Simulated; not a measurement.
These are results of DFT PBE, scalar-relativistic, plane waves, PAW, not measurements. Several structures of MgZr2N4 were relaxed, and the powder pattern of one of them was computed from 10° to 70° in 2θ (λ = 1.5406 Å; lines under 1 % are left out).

Cu Kα1 powder pattern (kinematic, no thermal factors).
2θ (°) (relative intensity): 15.86 (10), 21.62 (72), 23.35 (93), 28.36 (71), 31.41 (100), 32.04 (28), 32.04 (52), 39.51 (69), 40.02 (54), 40.84 (58), 44.07 (2), 47.57 (27), 47.75 (35), 48.90 (19), 50.46 (25), 50.64 (1), 51.74 (6), 52.82 (13), 52.99 (12), 54.87 (23), 58.28 (37), 58.51 (34), 58.67 (9), 61.79 (5), 63.72 (3), 64.60 (27), 65.55 (15), 66.99 (28), 68.49 (11), 68.84 (7)

Problem. Which structure gives it?
A.

```cif
data_structure
_symmetry_space_group_name_H-M 'Cmmm'
_symmetry_Int_Tables_number 65
_cell_length_a 4.4161
_cell_length_b 11.1660
_cell_length_c 3.8061
_cell_angle_alpha 90.000
_cell_angle_beta 90.000
_cell_angle_gamma 90.000
_cell_volume 187.68
loop_
_atom_site_label
_atom_site_type_symbol
_atom_site_symmetry_multiplicity
_atom_site_Wyckoff_symbol
_atom_site_fract_x
_atom_site_fract_y
_atom_site_fract_z
_atom_site_occupancy
Mg1 Mg 2 a 0.00000 0.00000 0.00000 1
Zr1 Zr 4 j 0.00000 0.34514 0.50000 1
N1 N 4 j 0.00000 0.15977 0.50000 1
N2 N 4 i 0.00000 0.43285 0.00000 1
```

B.

```cif
data_structure
_symmetry_space_group_name_H-M 'P2/m'
_symmetry_Int_Tables_number 10
_cell_length_a 5.3831
_cell_length_b 3.2885
_cell_length_c 5.6617
_cell_angle_alpha 90.000
_cell_angle_beta 110.113
_cell_angle_gamma 90.000
_cell_volume 94.11
loop_
_atom_site_label
_atom_site_type_symbol
_atom_site_symmetry_multiplicity
_atom_site_Wyckoff_symbol
_atom_site_fract_x
_atom_site_fract_y
_atom_site_fract_z
_atom_site_occupancy
Mg1 Mg 1 g 0.50000 0.00000 0.50000 1
Zr1 Zr 1 a 0.00000 0.00000 0.00000 1
Zr2 Zr 1 f 0.00000 0.50000 0.50000 1
N1 N 2 n 0.77103 0.50000 0.74999 1
N2 N 2 m 0.78432 0.00000 0.27434 1
```

C.

```cif
data_structure
_symmetry_space_group_name_H-M 'C2/m'
_symmetry_Int_Tables_number 12
_cell_length_a 11.4348
_cell_length_b 3.2551
_cell_length_c 5.5338
_cell_angle_alpha 90.000
_cell_angle_beta 117.242
_cell_angle_gamma 90.000
_cell_volume 183.13
loop_
_atom_site_label
_atom_site_type_symbol
_atom_site_symmetry_multiplicity
_atom_site_Wyckoff_symbol
_atom_site_fract_x
_atom_site_fract_y
_atom_site_fract_z
_atom_site_occupancy
Mg1 Mg 2 a 0.00000 0.00000 0.00000 1
Zr1 Zr 4 i 0.28972 0.00000 0.29278 1
N1 N 4 i 0.13184 0.00000 0.42808 1
N2 N 4 i 0.35029 0.00000 0.97829 1
```

Solution. A. Its strongest line, at 2θ = 31.41°, has d = λ/(2 sin θ) = 2.846 Å and is the (1 3 0) reflection of the conventional Cmmm cell with a = 4.416 Å, b = 11.166 Å, c = 3.806 Å. The others have their strongest lines at 17.5° (B); 17.4° (C).

The cells needn't be stable.
